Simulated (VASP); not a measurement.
# TiTe (F-43m) in VASP: notebook, part 2 of 2

VASP 6.6.1. The steps go on from the part before.

### Step 3. Single point, PBE

The input, INCAR:

```
SYSTEM = TiTe
  PREC = Accurate
  ENCUT = 520
  EDIFF = 1E-7
  ISMEAR = -1
  SIGMA = 0.03
  LREAL = .FALSE.
  LASPH = .TRUE.
  NELM = 100
  ALGO = Fast
  ISIF = 2
  LWAVE = .FALSE.
  LCHARG = .TRUE.
  GGA = PE
  LELF = .TRUE.
  LVHAR = .TRUE.
  NBANDS = 16
```

The input, KPOINTS:

```
Automatic mesh
0
G
  10 10 10
  0 0 0
```

The input, POSCAR:

```
TiTe
1.0
    0.0000000000      3.1251196783      3.1251196783
    3.1251196783      0.0000000000      3.1251196783
    3.1251196783      3.1251196783      0.0000000000
Ti Te
1 1
Direct
    0.0000000000      0.0000000000      0.0000000000
    0.2500000000      0.2500000000      0.2500000000
```

Potentials or basis: VASP PAW PBE potentials, release 64 (Ti_sv, Te).

Command:

```
$ cat potpaw_PBE.64/Ti_sv/POTCAR potpaw_PBE.64/Te/POTCAR > POTCAR
$ mpirun -np 1 vasp_std > vasp.out
```

OUTCAR:

```text
SYSTEM = TiTe
   PREC = Accurate
   ENCUT = 520
   EDIFF = 1E-7
   ISMEAR = -1
   LREAL = .FALSE.
   LASPH = .TRUE.
   NELM = 100
   ISIF = 2
   GGA = PE

 ion  position               nearest neighbor table
   1  0.000  0.000  0.000-   2 2.71   2 2.71   2 2.71   2 2.71
   2  0.250  0.250  0.250-   1 2.71   1 2.71   1 2.71   1 2.71

  LATTYP: Found a face centered cubic cell.
 ALAT       =     6.2502393566

  Lattice vectors:

 A1 = (   0.0000000000,   3.1251196783,   3.1251196783)
 A2 = (   3.1251196783,   0.0000000000,   3.1251196783)
 A3 = (   3.1251196783,   3.1251196783,   0.0000000000)

Analysis of symmetry for initial positions (statically):
=====================================================================
 Subroutine PRICEL returns:
 Original cell was already a primitive cell.

 Routine SETGRP: Setting up the symmetry group for a
 face centered cubic supercell.

 Subroutine GETGRP returns: Found 24 space group operations
 (whereof 24 operations were pure point group operations)
 out of a pool of 48 trial point group operations.

The static configuration has the point symmetry T_d .

Analysis of symmetry for dynamics (positions and initial velocities):
=====================================================================
 Subroutine PRICEL returns:
 Original cell was already a primitive cell.

 Routine SETGRP: Setting up the symmetry group for a
 face centered cubic supercell.

 Subroutine GETGRP returns: Found 24 space group operations
 (whereof 24 operations were pure point group operations)
 out of a pool of 48 trial point group operations.

The dynamic configuration has the point symmetry T_d .

 Subroutine INISYM returns: Found 24 space group operations
 (whereof 24 operations are pure point group operations),
 and found     1 'primitive' translations

----------------------------------------------------------------------------------------

                                     Primitive cell

  volume of cell :      61.0422

  direct lattice vectors                    reciprocal lattice vectors
     0.000000000  3.125119678  3.125119678    -0.159993873  0.159993873  0.159993873
     3.125119678  0.000000000  3.125119678     0.159993873 -0.159993873  0.159993873
     3.125119678  3.125119678  0.000000000     0.159993873  0.159993873 -0.159993873

  length of vectors
     4.419586633  4.419586633  4.419586633     0.277117516  0.277117516  0.277117516

  position of ions in fractional coordinates (direct lattice)
     0.000000000  0.000000000  0.000000000
     0.250000000  0.250000000  0.250000000

  ion indices of the primitive-cell ions
   primitive index   ion index
                 1           1
                 2           2

----------------------------------------------------------------------------------------

 KPOINTS: Automatic mesh

Automatic generation of k-mesh.
 Grid dimensions read from file:
 generate k-points for:   10   10   10

 Generating k-lattice:

  Cartesian coordinates                     Fractional coordinates (reciprocal lattice)
    -0.015999387  0.015999387  0.015999387     0.100000000  0.000000000  0.000000000
     0.015999387 -0.015999387  0.015999387     0.000000000  0.100000000  0.000000000
     0.015999387  0.015999387 -0.015999387     0.000000000  0.000000000  0.100000000

  Length of vectors
     0.027711752  0.027711752  0.027711752

  Shift w.r.t. Gamma in fractional coordinates (k-lattice)
     0.000000000  0.000000000  0.000000000

 Subroutine IBZKPT returns following result:
 ===========================================

 Found     47 irreducible k-points:

 Following reciprocal coordinates:
            Coordinates               Weight
  0.000000  0.000000  0.000000      1.000000
  0.100000  0.000000  0.000000      8.000000
  0.200000  0.000000  0.000000      8.000000
  0.300000  0.000000  0.000000      8.000000
  0.400000  0.000000  0.000000      8.000000
  0.500000  0.000000  0.000000      4.000000
[... 16 lines left out ...]
  0.300000  0.300000  0.000000      6.000000
  0.400000  0.300000  0.000000     24.000000
 [... further k-points ...]
   k-points           NKPTS =     47   k-points in BZ     NKDIM =     47   number of bands    NBANDS=     16
   number of dos      NEDOS =    301   number of ions     NIONS =      2
   total plane-waves  NPLWV =  46656
   dimension x,y,z NGX =    36 NGY =   36 NGZ =   36
   dimension x,y,z NGXF=    72 NGYF=   72 NGZF=   72
   ions per type =               1   1
   NGX,Y,Z   is equivalent  to a cutoff of  13.54, 13.54, 13.54 a.u.
   NGXF,Y,Z  is equivalent  to a cutoff of  27.08, 27.08, 27.08 a.u.
 SYSTEM =  TiTe
   PREC   = accura    normal or accurate (medium, high low for compatibility)
   ISTART =      0    job   : 0-new  1-cont  2-samecut
   ICHARG =      2    charge: 1-file 2-atom 10-const
   ISPIN  =      1    spin polarized calculation?
   LNONCOLLINEAR =      F non collinear calculations
   LSORBIT =      F    spin-orbit coupling
   LASPH  =      T    aspherical Exc in radial PAW
   ENCUT  =  520.0 eV  38.22 Ry    6.18 a.u.   8.22  8.22  8.22*2*pi/ulx,y,z
   NELM   =    100;   NELMIN=  2; NELMDL= -5     # of ELM steps
   EDIFF  = 0.1E-06   stopping-criterion for ELM
   LREAL  =      F    real-space projection
   EDIFFG = 0.1E-05   stopping-criterion for IOM
   NSW    =      0    number of steps for IOM
   IBRION =     -1    ionic relax: 0-MD 1-quasi-New 2-CG
   NFREE  =      0    steps in history (QN), initial steepest desc. (CG)
   ISIF   =      2    stress and relaxation
   ISYM   =      2    0-nonsym 1-usesym 2-fastsym
   POTIM  = 0.5000    time-step for ionic-motion
   TEBEG  =    0.0;   TEEND  =   0.0 temperature during run
   PSTRESS=    0.0 pullay stress
   NELECT =      18.0000    total number of electrons
   NUPDOWN=      -1.0000    fix difference up-down
   EMIN   =  10.00;   EMAX   =-10.00  energy-range for DOS
   EFERMI =   0.00;   METHOD = LEGACY
   ISMEAR =    -1;   SIGMA  =   0.03  broadening in eV -4-tet -1-fermi 0-gaus
   EFERMI_NEDOS =   21; number of points for ismear=-14 and -15
   IALGO  =     68    algorithm
   IMIX   =      4    mixing-type and parameters
     AMIX     =   0.40;   BMIX     =  1.00
     AMIX_MAG =   1.60;   BMIX_MAG =  1.00
  volume/ion in A,a.u.               =      30.52       205.97
  Fermi-wavevector in a.u.,A,eV,Ry     =   1.089655  2.059149 16.154850  1.187348
  Thomas-Fermi vector in A             =   2.225863
   LORBIT       =      0    0 simple, 1 ext, 2 COOP (PROOUT), +10 PAW based schemes
   GGA     = PE    functional components
   LHFCALC =     F    Hartree Fock is set to
   AEXX    =    0.0000 exact exchange contribution
   IVDW    =     0    specifies the selected vdW correction
   LEPSILON=     F    determine dielectric tensor
   LRPA    =     F    only Hartree local field effects (RPA)
 non-spin polarized calculation
 RMM-DIIS sequential band-by-band and
  energy-cutoff  :      520.00
  volume of cell :       61.04
 maximum number of plane-waves:      1676
 NGX is ok and might be reduce to    36
   NGX = 17   NGY = 17   NGZ = 17

 number of electron      17.9999996 magnetization

 Free energy of the ion-electron system (eV)
  ---------------------------------------------------
  ext. energy  EPLUGINS =         0.00000000
  ---------------------------------------------------
  free energy    TOTEN  =       -11.07242747 eV

  energy without entropy =      -11.05549466  energy(sigma->0) =      -11.06396106

 E-fermi :   5.7163     XC(G=0):  -9.0054

 val. band max:        5.7104516795   @ k =   0.1000   0.1000   0.0000
 cond. band min:       5.7181312981   @ k =  -0.3000   0.3000   0.0000
 fundamental gap:      0.0076796186
 Fermi energy:         5.7163270590

 k-point     1 :       0.0000    0.0000    0.0000
  band No.  band energies     occupation
      1     -51.8972      2.00000
      2     -28.1886      2.00000
      3     -28.1886      2.00000
      4     -28.1886      2.00000
      5      -6.7272      2.00000
      6       2.4519      2.00000
[... 8 lines left out ...]
     15      10.8602      0.00000
     16      10.8602      0.00000
[... 419 lines left out ...]
 k-point    24 :       0.4000    0.3000    0.0000
  band No.  band energies     occupation
      1     -51.8965      2.00000
      2     -28.1993      2.00000
      3     -28.1925      2.00000
      4     -28.1922      2.00000
      5      -6.0737      2.00000
      6       1.0101      2.00000
[... 8 lines left out ...]
     15      10.5727      0.00000
     16      12.9684      0.00000

 [... further k-points ...]
[... 5 lines left out ...]
  --------------------------------------------------------------------------------------
  -------------------------------------------------------------------------------------
  Total       -0.0036833     -0.0036833     -0.0036833     -0.0000000      0.0000000      0.0000000
  in kB       -0.0966753     -0.0966753     -0.0966753     -0.0000000      0.0000000      0.0000000
  external PRESSURE =      -0.0966753 kB  Pullay stress =       0.0000000 kB

 VOLUME and BASIS-vectors are now :
 -----------------------------------------------------------------------------
  energy-cutoff  :      520.00
  volume of cell :       61.04
      direct lattice vectors                 reciprocal lattice vectors
     0.000000000  3.125119678  3.125119678    -0.159993873  0.159993873  0.159993873
     3.125119678  0.000000000  3.125119678     0.159993873 -0.159993873  0.159993873
     3.125119678  3.125119678  0.000000000     0.159993873  0.159993873 -0.159993873

 POSITION                                       TOTAL-FORCE (eV/Angst)
 -----------------------------------------------------------------------------------
      0.00000      0.00000      0.00000         0.000000     -0.000000      0.000000
      1.56256      1.56256      1.56256        -0.000000      0.000000     -0.000000
 -----------------------------------------------------------------------------------
    total drift:                                0.000000      0.000000      0.000000

  FREE ENERGIE OF THE ION-ELECTRON SYSTEM (eV)
  ---------------------------------------------------
  free  energy   TOTEN  =       -11.0724274716 eV

  energy  without entropy=      -11.0554946556  energy(sigma->0) =      -11.06396106
```

stdout:

```text
POSCAR found type information on POSCAR TiTe
 POSCAR found :  2 types and       2 ions
 scaLAPACK will be used
 LDA part: xc-table for (Slater+PW92), standard interpolation
 POSCAR, INCAR and KPOINTS ok, starting setup
 FFT: planning ... GRIDC
 FFT: planning ... GRID_SOFT
 FFT: planning ... GRID
 WAVECAR not read
 entering main loop
WARNING in EDDRMM: call to ZHEGV failed, returncode =   6  3     14
WARNING in EDDRMM: call to ZHEGV failed, returncode =   6  3      7
WARNING in EDDRMM: call to ZHEGV failed, returncode =   6  3     15
 num prob WARNING in EDDRMM: call to ZHEGV failed, returncode =   8  4     14
WARNING in EDDRMM: call to ZHEGV failed, returncode =   6  3      5
 num prob  num prob RMM:  22    -0.110724273717E+02   -0.13633E-06   -0.21389E-06  1905   0.855E-03    0.337E-03
WARNING in EDDRMM: call to ZHEGV failed, returncode =   6  3     16
 num prob  num prob WARNING in EDDRMM: call to ZHEGV failed, returncode =   8  4     14
 num prob RMM:  23    -0.110724274330E+02   -0.61342E-07   -0.10405E-06  1723   0.602E-03    0.819E-04
 num prob WARNING in EDDRMM: call to ZHEGV failed, returncode =   8  4     16
WARNING in EDDRMM: call to ZHEGV failed, returncode =   6  3      9
 num prob  num prob RMM:  24    -0.110724274716E+02   -0.38538E-07   -0.54516E-07  1626   0.366E-03
```

Run time: 64 s. Hardware: 1 thread of AMD EPYC 9R45 (Zen 5), shared host; peak memory 0.2 GiB.

What came out:

```yaml
Free_energy: -11.0724 eV
Pressure: 0.0 GPa
Band_gap_on_the_k_mesh: none (metal or under the smearing width)
```

Levels at points of the mesh, in eV from the Fermi level:
| k point | band 7 | band 8 | band 9 | band 10 | band 11 | band 12 |
| --- | --- | --- | --- | --- | --- | --- |
| (0.00, 0.00, 0.00) | -3.26 | -3.26 | 0.10 | 0.10 | 1.54 | 2.96 |
| (0.50, 0.00, 0.00) | -3.15 | -3.15 | 0.19 | 0.22 | 0.22 | 1.59 |
| (0.50, 0.50, 0.00) | -3.16 | -3.16 | -0.78 | 0.13 | 0.44 | 0.64 |

Spin-orbit coupling is left out, which matters for the levels of Te.

### Step 4. Single point, r2SCAN

POSCAR is that of step 3.

The input, INCAR.step1:

```
SYSTEM = TiTe
PREC = Accurate ; ENCUT = 520
ISMEAR = -1 ; SIGMA = 0.03
LREAL = .False. ; LASPH = .True.
NELM = 100 ; NBANDS = 16
GGA = PE ; ALGO = Normal
EDIFF = 1E-4 ; LWAVE = .True.
LCHARG = .False.
```

The input, INCAR.step2:

```
SYSTEM = TiTe
PREC = Accurate ; ENCUT = 520
EDIFF = 1E-6 ; ISMEAR = -1
SIGMA = 0.03 ; LREAL = .False.
LASPH = .True. ; NELM = 100
ALGO = Normal ; ISIF = 2
LWAVE = .False. ; LCHARG = .False.
METAGGA = R2SCAN ; LMIXTAU = .True.
NBANDS = 16 ; ISTART = 1
```

The input, KPOINTS:

```
regular mesh
0
Gamma
  10 10 10
  0 0 0
```

Command:

```
$ cat potpaw_PBE.64/Ti_sv/POTCAR potpaw_PBE.64/Te/POTCAR > POTCAR
$ cp INCAR.step1 INCAR
$ mpirun -np 1 vasp_std > vasp.out
$ cp INCAR.step2 INCAR
$ mpirun -np 1 vasp_std > vasp.out
```

Wall time 2.4 min (1 thread of AMD EPYC 9R45 (Zen 5), shared host); peak memory 0.21 GiB.

Results (log left out):

| Quantity | Value |
| --- | --- |
| Free energy | -38.6594 eV |
| Pressure | -0.6 GPa |
| Band gap on the k mesh | none (metal or under the smearing width) |

Levels at points of the mesh, in eV from the Fermi level:
```tsv
k point	band 7	band 8	band 9	band 10	band 11	band 12
(0.00, 0.00, 0.00)	-3.64	-3.64	0.15	0.15	1.87	3.00
(0.50, 0.00, 0.00)	-3.52	-3.52	0.17	0.26	0.26	1.59
(0.50, 0.50, 0.00)	-3.55	-3.55	-0.84	0.20	0.53	0.62
```

Caveat: the PAW data sets were made with another functional, which shifts forces and pressure a little. Spin-orbit coupling is left out, which matters for the levels of Te.

### Step 5. The runs side by side

| level | cell | gap on the mesh (eV) | pressure (GPa) |
| --- | --- | --- | --- |
| PBE | xy shear strain of -3 % | none | -0.2 |
| PBE | as given | none | 0.0 |
| r2SCAN | as given | none | -0.6 |

Alike in all rows: task single point; potentials or basis VASP PAW PBE potentials, release 64 (Ti_sv, Te); no spin polarisation; k mesh 10 × 10 × 10; cutoff (eV) 520; smearing fermi-dirac 0.03 eV.

Caveats: the PAW data sets were made with another functional, which shifts forces and pressure a little (some runs).

Total energies depend on the potentials used, so only differences within one code and one set of settings carry meaning.
